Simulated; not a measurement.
AuSb in the zincblende structure

The computed numbers are results of r²SCAN, scalar-relativistic (no spin polarisation) in a plane-wave PAW code at 500 eV, Γ-centred 10×10×10 mesh, 0.05 eV Gaussian smearing. The datasets are the program's generated set soft_2.

```cif
data_structure
_symmetry_space_group_name_H-M 'F-43m'
_symmetry_Int_Tables_number 216
_cell_length_a 6.1429
_cell_length_b 6.1429
_cell_length_c 6.1429
_cell_angle_alpha 90.000
_cell_angle_beta 90.000
_cell_angle_gamma 90.000
_cell_volume 231.80
loop_
_atom_site_label
_atom_site_type_symbol
_atom_site_symmetry_multiplicity
_atom_site_Wyckoff_symbol
_atom_site_fract_x
_atom_site_fract_y
_atom_site_fract_z
_atom_site_occupancy
Au1 Au 4 a 0.00000 0.00000 0.00000 1
Sb1 Sb 4 d 0.25000 0.25000 0.75000 1
```

The structure was built from a prototype; whether the compound forms in it isn't claimed.

The cell above was scaled in volume, its shape and atoms being fixed by the lattice's symmetry. Energies are counted from the cell above.

```
V (Å³/atom)  ΔE (meV/atom)  P from the stress (GPa)
     27.816          11.11                     3.20
     28.396           2.66                     1.51
     28.975           0.00                     0.01
     29.555           2.36                    -1.26
     30.134           8.98                    -2.41
     31.003          26.29                    -3.88
```

Do the energies and the pressures agree? Compare −ΔE/ΔV between neighbouring points (1 meV/Å³ = 0.1602 GPa) with the mean of their pressures.

| interval (Å³/atom) | −ΔE/ΔV (GPa) | mean P (GPa) |
| --- | --- | --- |
| 27.82 to 28.40 | 2.3 | 2.4 |
| 28.40 to 28.98 | 0.7 | 0.8 |
| 28.98 to 29.55 | -0.7 | -0.6 |
| 29.55 to 30.13 | -1.8 | -1.8 |
| 30.13 to 31.00 | -3.2 | -3.1 |
They differ by 0.05 GPa at most.

What do the two routes give for V0, B0 and B0′?

A third-order Birch–Murnaghan fit of the energies: V0 = 28.99 Å³/atom, B0 = 69 GPa, B0′ = 5.3. A polynomial of P in ln V, with B = −dP/d ln V at P = 0: V0 = 28.98 Å³/atom, B0 = 69 GPa, B0′ = 5.9. B0′ isn't converged to its last digit.

B0·V0 = 69.1 GPa × 28.99 Å³ = 12.50 eV/atom sets the scale: near the minimum ΔE ≈ ½ B0 V0 x², with x = V/V0 − 1, and a pressure of 0.7 GPa squeezes the volume by about 1 %. At the ends of the curve: x = −4.0 % predicts 10.2 meV/atom and the run gives 11.1; x = +7.0 % predicts 30.3 meV/atom and the run gives 26.3. Compression costs more and expansion less than the parabola says, since the crystal stiffens as it shrinks; B0′ measures that.

Spin–orbit coupling, which matters for such heavy elements, is left out. The run is a metal.

Cost: 6 of the runs behind this (r2SCAN single point; inputs of 2 atoms) took 12 to 67 s of wall time each (median 13 s), on 2 threads of Arm Neoverse N1. Launch command: `dft run input.yaml --threads 2 --pin off --max-ram 2662MiB --backend cpu --events-out ev --progress --plain --runs-dir out`. The hosts were shared, and the program was a development build.
